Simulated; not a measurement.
Computed with DFT PBE, scalar-relativistic, plane waves, PAW. Cutoff 420 eV, Γ-centred meshes of about 0.25 Å⁻¹ or finer for metals and 0.3 Å⁻¹ for insulators (2π included), Gaussian smearing. No spin polarisation.

A search over trial structures of Al3Cu2 gave this relaxed cell.

```
Al Cu
1.0
     4.14248    0.00000    0.00000
    -2.07124    3.58749    0.00000
     0.00000    0.00000    5.03832
Al Cu
3 2
Direct
  0.00000 0.00000 0.00000
  0.33333 0.66667 0.64856
  0.66667 0.33333 0.35144
  0.33333 0.66667 0.15970
  0.66667 0.33333 0.84030
```

Question: Does it survive phonon and random-displacement tests?

Answer: As far as tested, yes. The phonons on a 2×2×1 q mesh of the computed 5-atom cell show no imaginary mode. (Phonon run: 12×12×6 k mesh, Gaussian smearing of 0.10 eV.) After random moves of the atoms it relaxes back. The optical modes at Γ run from 115 to 343 cm⁻¹, and the highest mode on the mesh lies at 351 cm⁻¹. Al on a site of symmetry -3m has 6 Cu at 2.52 Å and 6 Al at 2.98 Å; Al on a site of symmetry 3m is surrounded by 5 Cu at 2.46–2.58 Å and 6 Al at 2.82–2.98 Å; Cu has 8 Al at 2.46–2.58 Å and 3 Cu at 2.88 Å.

Phonons of metals hang on the k mesh and the smearing.

Wall-clock times, where recorded: PBE cell relaxation (5 atoms), 50 s on one thread; PBE phonon run, 4.4 min on 3 threads. They ran on AMD EPYC 7R43 (Zen 3). The times give a sense of scale, and aren't a controlled comparison. The hosts were shared with other jobs. The program was a development build.
